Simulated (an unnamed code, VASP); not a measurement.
# Al27N26 (V_N) in two plane-wave programs

Wanted: the spread between two codes on one cell, functional and k mesh. The cell is taken from a series of runs on this material, whose earlier steps may have relaxed, scaled, displaced or heated it; both programs get it as it stands.

Program: the unnamed code. Level of theory: plane waves, with VASP 6.6.1 beside it; r2SCAN. Results are calculated unless marked as measured.

### Step 1. The structure

The cell holds 53 atoms: 27 Al and 26 N. Cell: a = 8.991 Å, b = 8.991 Å, c = 8.991 Å, α = 60.0°, β = 60.0°, γ = 60.0°. It derives from AlN (AlN (F-43m)). Nearest the centre at fractional (0.417, 0.417, 0.417): Al23 at 1.98 Å, Al14 at 1.98 Å, Al15 at 1.99 Å, Al17 at 1.99 Å, N32 at 2.98 Å, N38 at 2.98 Å, N49 at 2.98 Å, N40 at 2.99 Å. The cell carries charge +3.

Structure file:

```xyz
53
Lattice="0.0000 6.3576 6.3576 6.3576 0.0000 6.3576 6.3576 6.3576 0.0000" Properties=species:S:1:pos:R:3 pbc="T T T"
Al    0.0053    6.3568    6.3600
Al    2.1201    8.4726    6.3605
Al   10.6052   10.5990   12.7079
Al    2.1205    6.3576    8.4751
Al    4.2478    8.4730    8.4756
Al    6.3592   10.5997    8.4648
Al   10.6056   12.7056   10.6016
Al    6.3594    8.4622   10.6030
Al    8.4867   10.5912   10.5937
Al    0.0038    2.1158    2.1187
Al    2.1226    4.2332    2.1192
Al   10.5921    6.3615    8.4633
Al    2.1229    2.1161    4.2359
Al    4.1527    4.1518    4.1553
Al    6.4424    6.4459    4.1467
Al   10.5925    8.4601    6.3649
Al    6.4421    4.1451    6.4484
Al    8.4879    6.3560    6.3586
Al    0.0052    4.2339    4.2367
Al    8.4702    6.3553   10.5966
Al   10.5907    8.4891   10.5890
Al    8.4704   10.5930    6.3585
Al    4.1517    6.4389    6.4415
Al    6.3605    8.4863    6.3505
Al   10.5911   10.5867    8.4919
Al    6.3606    6.3482    8.4892
Al    8.4769    8.4762    8.4790
N     1.0645    1.0611    1.0641
N     3.1842    3.1770    1.0629
N     5.2914    5.3022    1.0620
N     3.1844    1.0601    3.1796
N     5.3113    3.1880    3.1911
N     7.4111    5.2866    3.1868
N     5.2919    1.0589    5.3057
N     7.4111    3.1847    5.2896
N     9.5295    5.2975    5.2999
N     1.0653    3.1767    3.1798
N     3.1877    5.3090    3.1899
N     5.2829    7.4124    3.1859
N     3.1878    3.1863    5.3125
N     7.4120    7.4105    5.3094
N     5.2834    3.1833    7.4153
N     7.4122    5.3069    7.4135
N     9.5252    7.4194    7.4225
N     1.0553    5.2973    5.3010
N     3.1872    7.4099    5.2862
N     5.2938    9.5354    5.2956
N     3.1877    5.2834    7.4124
N     5.3151    7.4070    7.4098
N     7.4084    9.5389    7.4168
N     5.2943    5.2930    9.5385
N     7.4086    7.4138    9.5425
N     9.5272    9.5346    9.5371
```

### Step 2. The unnamed code: single point, r2SCAN

The unnamed code runs on its PAW soft_1 files.

With cell and atoms fixed, the geometry can't cause a difference; cores, projectors, grids and the points listed under the comparison can.

Input file input.yaml:

```yaml
crystal:
  checkpoint: "../qp3_M2.relax.run"
  host: checkpoint
total_charge: 3
basis:
  ecutwfc: 500
  xc_grid: 2
hamiltonian:
  xc: r2scan
  pseudopotentials: { kind: paw, paw: { folder: soft_1 } }
kpoints:
  mp_grid: { grid: [2, 2, 2], shift: [0.5, 0.5, 0.5] }
magnetization:
  spin_polarized: true
  initial_magnetization: 2
  spin_locking: { lock_magnetization: hard }
scf:
  occupations: { method: fermi_dirac, width: 0.01 }
  max_iter: 100
output:
  forces: true
  eigenvalues: true
  charged_corrections:
    epsilon: 4.64
    static_epsilon: 8.51
    defect_position: [0.416667, 0.416667, 0.416667]
  eigenstates: { localisation: true }
  populations: true
  efg: {}
checkpoint:
  read: "../qp3_M2.relax.run"
  write: "../qp3_M2.point.run"
  compress: false
  write_wavefunctions: false
  write_every: 100000
```

Run with:

```bash
$ dft run input.yaml --threads 4 --pin off --max-ram 7536MiB --backend cpu --events-out ev --progress --plain --runs-dir out
```

Numbers of over 12 decimals in the logs are rounded to 6 here.

Output:

```text
Warning: This run holds its total moment fixed (magnetization.spin_locking.lock_magnetization: hard) and mixes its density by anderson or broyden (scf.mixing.algorithm, typed or taken by auto). Slabs with a fixed moment have converged under broyden above another state at the same moment, at the default mixing steps and at smaller ones, and under scf.lower_state_search: standard, light or off a state that such a mixer [...]
crystal.checkpoint: the structure is that of <dir>, a `relax` run, at its step 9: its result, under r2scan at a charge of 3 e; 53 atoms read, 0 with a starting moment; crystal.structure_sha256 for this input is
Engine: dft, aarch64-unknown-linux-gnu
Pseudopotentials: kind: paw
Pseudopotential: Al, paw, valence charge 3, recommended cutoff 500 eV (meta_gga), soft_1/Al.paw
Pseudopotential: N, paw, valence charge 5, recommended cutoff 500 eV (meta_gga), soft_1/N.paw
Functional definition: r2SCAN
  parameter k0 = 0.174
  parameter k1 = 0.065
  parameter a1 = 4.9479
  exchange = r2scan_x(k0 = k0, k1 = k1, a1 = a1)
  correlation = r2scan_c
Crystal: 53 atoms, lattice volume = 513.928 Å³
Basis set: ecut = 500 eV, 13107 PW (Γ), exchange–correlation on 144×144×144 points (8 copies of the dense FFT grid, shifted against one another)
Bands: 158, of which v1, the nominal top of the filled ones, is band 104 counted from 1 (103 counted from 0)
Symmetry: 1 space group operations
Space group: P1 (ITA 1), of the structure as read, at distance tolerance 8.0e-5 Å
Magnetic group: BNS 1.1 (UNI 1), of the structure as read, at distance tolerance 8.0e-5 Å
k-points: 4 of 8 (time reversal used)
Non-local potential: Al, projectors of the file, l = 0: 2, l = 1: 2, l = 2: 1
Non-local potential: N, projectors of the file, l = 0: 2, l = 1: 2, l = 2: 1
PAW form: soft (Blöchl's): semilocal exchange-correlation on the pseudo side does not see the compensation charge
PAW frozen core: Al, regenerated for the run's functional (the file was generated under x = pbe(κ = 0.804, μ = 0.219515), c = pbe(β = 0.066725))
PAW frozen core: N, regenerated for the run's functional (the file was generated under x = pbe(κ = 0.804, μ = 0.219515), c = pbe(β = 0.066725))
PAW one-centre angular grid: Al, 302 points (default); XC on 160 Gauss nodes
PAW one-centre angular grid: N, 302 points (default); XC on 160 Gauss nodes
Initial density: read from a saved state, or passed on in memory by an earlier SCF of this step, an earlier step, the calling program or the single point that the run made first
Stability of the state it starts from, as read at its close in the collinear treatment: not read, because the mixer in use, unlike msr1, does not test its closes by its own steps (another_mixer); its run was given moments
Starting moments: Σ|m| = 2 μB on 53 of 53 sites; this step starts from the density that it was given
Initial wavefunctions: pseudopotential atomic-orbital guess — the wavefunctions supplied were not used: k-point sampling differs
Functional: x = r2scan, c = r2scan; τ floored in thin density (d = 2e-4 eV/Å³)
iter 1 solved again at ethr=4.10e-5 eV; its pass at ethr=3.10e-3 eV (dr2=8.52e-2 eV) is discarded
SCF iter   1: F=—  HF=-24700.884912 eV  |F-HF|=—  |Δ(HF+E_count)|=         —  Δρ=3.73e-3 (↑1.79e-3 ↓3.73e-3)  dr2=8.57e-2  dr2_τ=1.80e-3  dr2_m=1.38e-2  M=2.000 μB ∫|m|=2.167 μB  β_m=1.20  ethr=4.10e-5  ⟨swp⟩=10.5  Hψ=8600  notcnv=0  defer=2
preconditioner: auto → Resta (q_TF=auto, 2.346 Å⁻¹)  ε∞=3.7  [insulator: Δε(μ)=0.126 eV  Ē_g=14.452 eV  σ=0.010 eV  W_gap=0.52  n_scr=112 (ndim 8)  ℏωp=23.6 eV  f_vac=0.000  D(μ)=14.18/eV (n_scr^D=112)  ε∞_Penn≈3.7]
spin=Collinear: Resta preconditioning applied to the charge; magnetization (m = ρ↑ − ρ↓) channel mixes plain (no charge-response kernel on spin).
SCF iter   2: F=—  HF=-24700.885401 eV  |F-HF|=—  |Δ(HF+E_count)|=   4.89e-4  Δρ=1.72e-3 (↑1.50e-3 ↓1.72e-3)  dr2=3.30e-2  dr2_τ=2.07e-4  dr2_m=1.87e-4  M=2.000 μB ∫|m|=2.169 μB  β_m=1.20  ethr=4.10e-5  ⟨swp⟩=2.8  Hψ=2352  notcnv=0  defer=98  κ⁻¹=1.0e0(r=1)
SCF iter   3: F=—  HF=-24700.884495 eV  |F-HF|=—  |Δ(HF+E_count)|=   9.06e-4  Δρ=8.91e-4 (↑8.91e-4 ↓8.04e-4)  dr2=7.12e-3  dr2_τ=5.16e-5  dr2_m=4.56e-5  M=2.000 μB ∫|m|=2.172 μB  β_m=1.20  ethr=1.58e-5  ⟨swp⟩=4.2  Hψ=2278  notcnv=0  defer=147  κ⁻¹=1.2e-1(r=2)
[...]
atom  52  Al V_zz =    -0.419709   η = 0.9487   by run symmetry: allowed
            electrostatic potential = -1232.877142 V   contact ρ = 10108.431056 e/Å³   contact ρ_s (e/Å³): all electrons -0.067221, valence -0.071569
  atom  53  N  V_zz =    -0.368457   η = 0.3073   by run symmetry: allowed
            electrostatic potential = -518.137753 V   contact ρ = 1410.765346 e/Å³   contact ρ_s (e/Å³): all electrons +0.012979, valence +0.045177
--- Charged-cell corrections in eV (Makov–Payne, q = +3.000 e, ε = 4.640 of the electrons, 8.510 with the ions) ---
  F (periodic)     = -24700.886637  (uncorrected; the corrections below are reported, never added to it)
  E_corr1          = +5.035607  (monopole, q²α_M/2εL)
  F Makov-Payne    = n/a  (the rows are of the electrons' constant alone; dft place-levels tells what screens the charge)
  no potential alignment in this run, which stands beside a crystal: run the host's input off dft write-host-input, and read the two finished runs by dft place-levels (neither reads a slab, a wire or a sheet, whose cell leaves a vacuum)
--- Band table (eV; the first three rows and the last of 8) ---
  k-point 0 ↑: bands = [... 100 lower, 7.1502, 7.1587, 7.3850, 7.4052, 7.4394, 12.1387, 12.5820, 12.5954, ... 50 higher]
  k-point 1 ↑: bands = [... 100 lower, 7.1035, 7.1567, 7.2683, 7.3440, 7.7949, 11.8404, 12.1366, 12.3372, ... 50 higher]
  k-point 2 ↑: bands = [... 100 lower, 7.1035, 7.1567, 7.2684, 7.3440, 7.7949, 11.8408, 12.1363, 12.3368, ... 50 higher]
  k-point 3 ↓: bands = [... 100 lower, 7.1809, 7.2987, 7.3223, 7.5052, 9.3551, 12.0418, 12.4251, 12.6810, ... 50 higher]
--- Löwdin populations: 53 sites ---
  site symbol       q [e]    m [muB]
     0     Al      1.8210    -0.0082
     1      N      6.0431     0.0312
     2     Al      1.8217     0.0027
     3      N      6.0274     0.0645
     4     Al      1.8202    -0.0093
     5      N      6.0319     0.0765
     6     Al      1.8217     0.0027
     7      N      6.0276     0.0640
     8     Al      1.8222     0.0012
     9      N      6.0363     0.0567
    10     Al      1.8143    -0.0072
    11      N      6.0424     0.0445
    12     Al      1.8202    -0.0093
    13      N      6.0319     0.0765
    14     Al      1.8144    -0.0073
    15      N      6.0423     0.0446
    16     Al      1.8119    -0.0061
    17      N      6.0309     0.0793
    18     Al      1.8216     0.0032
    19      N      6.0354     0.0505
    20     Al      1.8214     0.0019
    21      N      6.0397     0.0509
    22     Al      1.8130    -0.0063
    23      N      6.0436     0.0415
[...]
45     Al      1.8142    -0.0076
    46      N      6.0358     0.0654
    47     Al      1.8130    -0.0058
    48      N      6.0327     0.0749
    49     Al      1.8143    -0.0076
    50      N      6.0356     0.0657
    51     Al      1.8161    -0.0043
    52      N      6.0530     0.0307
  spilling = 0.007928 (of n_electrons = 208.000000)
```

Elapsed: 91 s, on 4 threads of Arm Neoverse V2, shared host; peak memory 2.7 GiB.

Reading the cycles: dr2 is the Hartree energy of the density residual (eV), the measure of convergence; HF is the Harris–Foulkes estimate of the energy, which meets the free energy F at convergence.

### Step 3. VASP: single point, r2SCAN

The same cell, functional, mesh and smearing now go to VASP, with its own data sets.

Lines of VASP's logs that name or quote its potential files are left out.

Input file INCAR:

```
SYSTEM = Al27N26
PREC = Accurate
ENCUT = 580
EDIFF = 1E-06
NELM = 200
ISMEAR = -1
SIGMA = 0.01
LREAL = Auto
ALGO = Normal
METAGGA = R2SCAN
LASPH = .TRUE.
NELECT = 208
NBANDS = 144
ISPIN = 2
MAGMOM = 0 0 0 0 0 0 0 0 0 0 0 0 0 0.01 0.01 0 0.01 0 0 0 0 0 0.01 0 0 0 0 0.02 0.05 0.05 0.05 0.04 0.03 0.05 0.03 0.06 0.04 0.04 0.03 0.04 0.04 0.03 0.04 0.04 0.06 0.03 0.05 0.03 0.04 0.05 0.05 0.05 0.02
LORBIT = 11
LWAVE = .FALSE.
LCHARG = .FALSE.
ISIF = 2
ISYM = 0
NUPDOWN = 2
GGA_COMPAT = .FALSE.
LMIXTAU = .TRUE.
KPAR = 4
```

Input file POSCAR:

```
Al27N26
1.0
    0.0000000000      6.3575641672      6.3575641672
    6.3575641672      0.0000000000      6.3575641672
    6.3575641672      6.3575641672      0.0000000000
Al N
27 26
Direct
    0.9997170022      0.0006708668      0.0001641455
    0.9998363202      0.0006267057      0.3328452876
    0.9989409598      0.9999213283      0.6682030728
    0.9997686196      0.3333080829      0.0002325792
    0.9988645267      0.3342822319      0.3338707693
    0.9992315712      0.3322270434      0.6680324481
    0.9989363084      0.6686144129      0.9995695744
    0.9992717162      0.6685073967      0.3317793356
    0.9986733745      0.6676458593      0.6672466360
    0.3327318129      0.0005173537      0.0000737860
    0.3326522669      0.0006763083      0.3331977560
    0.3328811685      0.9983299231      0.6677367073
    0.3326042725      0.3336734077      0.0002418408
    0.3267332481      0.3268641714      0.3263199306
    0.3263950407      0.3258541645      0.6874940361
    0.3328720852      0.6682857181      0.9978465987
    0.3264950607      0.6877929392      0.3254976877
    0.3324088770      0.6677472731      0.6673439912
    0.6657768502      0.0006277325      0.0001909969
    0.6670530679      0.9997154353      0.3325853596
    0.6675084231      0.9980744428      0.6677683296
    0.6670126581      0.3331381014      0.9991980802
    0.6864792513      0.3267176983      0.3263127687
    0.6666349744      0.3322562032      0.6682073602
    0.6675049517      0.6682075641      0.9977031762
    0.6666771010      0.6686193924      0.3318553869
    0.6667884479      0.6669031721      0.6664586734
    0.0834169207      0.0839595609      0.0834857155
    0.0830199756      0.0841630565      0.4166950898
    0.0843713750      0.0826739352      0.7496303245
    0.0829870449      0.4171365420      0.0837524638
    0.0839757091      0.4179595499      0.4174705095
    0.0835418182      0.4177220115      0.7479990897
    0.0843621518      0.7501821490      0.0821898233
    0.0836097352      0.7484036950      0.4173167444
    0.0839920042      0.7496507538      0.7492665680
    0.4161303151      0.0840238800      0.0835425893
    0.4177120966      0.0840395823      0.4173634186
    0.4180356733      0.0830831704      0.7478874613
    0.4176854998      0.4179316468      0.0834936123
    0.4174453620      0.4176889609      0.7481718584
    0.4180277719      0.7483537059      0.0826839822
    0.4174751799      0.7486205629      0.4172677548
    0.4181389173      0.7493712147      0.7488783207
    0.7505211996      0.0832875282      0.0827021308
    0.7478400793      0.0836445827      0.4176845071
    0.7500689999      0.0828904407      0.7497895255
    0.7477789331      0.4181457023      0.0832559763
    0.7472756615      0.4182285770      0.4177970454
    0.7508582208      0.4157478447      0.7495469050
    0.7500613551      0.7502700523      0.0824825936
    0.7508961795      0.7500770555      0.4152442099
    0.7506475878      0.7494763318      0.7490847141
```

Input file KPOINTS:

```
Points of the shifted mesh
8
Reciprocal
 0.2500000000  0.2500000000  0.2500000000 1
 0.2500000000  0.2500000000  0.7500000000 1
 0.2500000000  0.7500000000  0.2500000000 1
 0.2500000000  0.7500000000  0.7500000000 1
 0.7500000000  0.2500000000  0.2500000000 1
 0.7500000000  0.2500000000  0.7500000000 1
 0.7500000000  0.7500000000  0.2500000000 1
 0.7500000000  0.7500000000  0.7500000000 1
```

The projector-augmented-wave data sets are Al and N (PBE family, release 64).

Run with:

```bash
$ mpirun -np 8 vasp_std
```

Output:

```text
[banner, memory and clock lines left out]
running    8 mpi-ranks, on    1 nodes
[...]
|                                                                             |
|           W    W    AA    RRRRR   N    N  II  N    N   GGGG   !!!           |
|           W    W   A  A   R    R  NN   N  II  NN   N  G    G  !!!           |
|           W    W  A    A  R    R  N N  N  II  N N  N  G       !!!           |
|           W WW W  AAAAAA  RRRRR   N  N N  II  N  N N  G  GGG   !            |
|           WW  WW  A    A  R   R   N   NN  II  N   NN  G    G                |
|           W    W  A    A  R    R  N    N  II  N    N   GGGG   !!!           |
|                                                                             |
|     For optimal performance we recommend to set                             |
|       NCORE = 2 up to number-of-cores-per-socket                            |
|     NCORE specifies how many cores store one orbital (NPAR=cpu/NCORE).      |
|     This setting can greatly improve the performance of VASP for DFT.       |
[...]
DAV:   5    -0.637029205136E+03   -0.22313E-01   -0.22301E-01  5632   0.135E+00BRMIX: very serious problems
 the old and the new charge density differ
 old charge density:   211.00000 new  208.00000
BRMIX: very serious problems
 the old and the new charge density differ
 old charge density:   211.00000 new  208.00000
BRMIX: very serious problems
 the old and the new charge density differ
 old charge density:   211.00000 new  208.00000
BRMIX: very serious problems
 the old and the new charge density differ
 old charge density:   211.00000 new  208.00000
    0.478E+01
DAV:   6    -0.539092667449E+03    0.97937E+02   -0.20101E+02  5288   0.329E+01    0.220E+01
DAV:   7    -0.518541190835E+03    0.20551E+02   -0.95993E+00  5248   0.100E+01    0.120E+01
DAV:   8    -0.539834897758E+03   -0.21294E+02   -0.20733E+01  4920   0.123E+01    0.814E+00
DAV:   9    -0.519705659477E+03    0.20129E+02   -0.11399E+01  4744   0.104E+01    0.118E+00
[...]
DAV:  21    -0.523321232093E+03   -0.10509E-05   -0.25536E-06  3920   0.717E-03    0.251E-03
DAV:  22    -0.523321233718E+03   -0.16247E-05   -0.29794E-07  2920   0.195E-03    0.149E-03
DAV:  23    -0.523321233028E+03    0.68942E-06   -0.96130E-08  2688   0.118E-03
   1 F= -.52332123E+03 E0= -.52331924E+03  d E =-.397624E-02  mag=     2.0000
```

Parts of OUTCAR (step 3):

```text
  FREE ENERGIE OF THE ION-ELECTRON SYSTEM (eV)
  ---------------------------------------------------
  free  energy   TOTEN  =      -523.3212330283 eV

  energy  without entropy=     -523.3172567916  energy(sigma->0) =     -523.31924491

 magnetization (x)
# of ion       s       p       d       tot
------------------------------------------
    1       -0.001   0.000   0.000  -0.001
    2        0.000   0.001   0.000   0.002
    3       -0.001  -0.000   0.000  -0.001
    4        0.000   0.001   0.000   0.002
    5        0.000   0.001   0.000   0.002
    6       -0.001   0.000   0.000  -0.000
    7       -0.001  -0.000   0.000  -0.001
    8       -0.001   0.000   0.000  -0.000
    9       -0.001  -0.000   0.000  -0.001
   10        0.000   0.001   0.000   0.002
   11        0.000   0.001   0.000   0.002
   12       -0.001   0.000   0.000  -0.000
   13        0.000   0.001   0.000   0.002
[...]
--------------------------------------------------
tot          0.034   1.086   0.000   1.120
```

The run ends at a pressure of 13.38 GPa, with forces up to 0.24 eV/Å.

### Step 4. Side by side

Known differences besides the potentials themselves: VASP starts from the moments at which the unnamed code ended; VASP keeps PBE cores, the unnamed code makes them for the functional; the cutoff is 500 eV in the unnamed code and 580 eV in VASP (PREC = Accurate, projectors in real space); site moments are counted in spheres of each program's own size. Total energies have different zeros and are not compared.

The two programs side by side:

```
                             quantity  unnamed  VASP  difference
total moment, fixed by the input (μB)    2.00  2.00        0.00
                   moment on N45 (μB)    0.06  0.06        0.00
                   moment on N36 (μB)    0.06  0.06        0.00
                   moment on N30 (μB)    0.05  0.05        0.00
                   moment on N34 (μB)    0.05  0.05        0.00
                   moment on N47 (μB)    0.05  0.05        0.00
                   moment on N51 (μB)    0.05  0.05        0.00
```

Forces on 10 of the 53 atoms, those with the largest forces and the largest differences (eV/Å; atoms numbered as in POSCAR):

```
atom         unnamed x, y, z            VASP x, y, z
Al19    -0.110, 0.152, 0.156    -0.109, 0.149, 0.156
Al24    -0.055, 0.080, 0.141    -0.054, 0.080, 0.138
Al26    -0.052, 0.138, 0.081    -0.051, 0.136, 0.081
Al27    -0.184, 0.096, 0.100    -0.191, 0.097, 0.100
 N32   0.066, -0.041, -0.042   0.085, -0.048, -0.049
 N39  -0.001, -0.052, -0.071  -0.019, -0.046, -0.078
 N42  -0.003, -0.070, -0.054  -0.021, -0.077, -0.047
 N44   0.085, -0.119, -0.119   0.082, -0.118, -0.119
 N47   0.051, -0.104, -0.129   0.052, -0.104, -0.130
 N51   0.048, -0.126, -0.106   0.049, -0.128, -0.106
```

The forces differ by 5.7 meV/Å r.m.s., which is 7.4 % of the r.m.s. force of 0.077 eV/Å (both taken over all components). The cell carries a charge of +3 e against a uniform background, so its pressure also hangs on how the neutralising background is counted, and in a defect's cell a gap may be the spacing between its levels.

### Step 5. What came out

| Quantity | Value |
| --- | --- |
| r.m.s. force difference (single point, r2SCAN) | 5.7 meV/Å |

The r.m.s. force difference is 5.7 meV/Å (single point, r2SCAN), within the 12 meV/Å picked in this series as the mark of a large difference. Such differences can come from data sets, numerical settings and the points named under the comparisons, not from the functional's error against experiment.

[Lines on the potential files, build, host, timing and source positions are cut from VASP's logs without a mark.]

[Logs are printed without paths, hosts, clocks, repeated set-up lines and the standing remarks that a program may print on its own settings, such as how far it seeks lower states.]

[Hosts, paths, dates, database ids (printed as entryN), source tags and the programs' standing remarks are cut or masked in the printed files.]

[VASP runs that did not converge can be left out without a line of their own.]
